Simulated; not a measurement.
## InAgSe2, a cell with a point defect

```
CELL_PARAMETERS angstrom
-0.05586 6.02271 -0.02633
6.05512 -0.05586 -0.06493
3.06192 3.00869 -5.84493
ATOMIC_POSITIONS crystal
Ag 0.00532 0.98930 0.99344
In 0.77243 0.25194 0.50315
Se 0.37749 0.38864 0.73254
Se 0.62298 0.10783 0.24726
Se 0.87098 0.82393 0.78014
Se 0.13948 0.64089 0.23602
Ag 0.48800 0.48532 0.03113
In 0.24215 0.76013 0.50279
```

Level: r2SCAN, no spin polarisation; 500 eV; 4×4×3 (shifted by 0, 0.5, 0.5 steps) mesh; fermi-dirac occupations (width 0.1 eV); the program, fixed geometry.

Question: Where is the largest force?

Answer: The largest is on Se5: 1.72 eV/Å, components (1.32, -0.64, 0.89). It makes 118° with the line to a nearest neighbour, Ag7 at 2.45 Å.

Question: Is it stable against the elements?

Answer: -0.43 eV an atom against the elements' usual phases (free molecules for gases, crystals otherwise, with no correction for O₂ or N₂), so it is bound against them; other compounds may still compete. Relaxing would lower it.

Question: Is the cell too large or too small?

Answer: The pressure is 4.1 GPa (compression positive), so with the atoms held at these fractions the cell would first expand; the forces are large, so a full relaxation may end otherwise. The principal stresses 1.8, 3.4, 7.0 GPa differ, so its shape would change too.

Question: Metal or insulator? Give the gap.

Answer: The gap on the k mesh is 0.79 eV; the mesh may miss the band edges, so the true gap of this level can be smaller.

Origin: a cell with a point defect, so it need not be a known compound. Caveats: an odd or shifted mesh can miss the band edges, so this level's true gap may be smaller; atoms or cell far from equilibrium.

Run time, from a saved density: 110 s on 2 threads of Arm Neoverse N1 (shared host), peak memory 1 GiB. The time holds forces, stress, DOS, ELF.
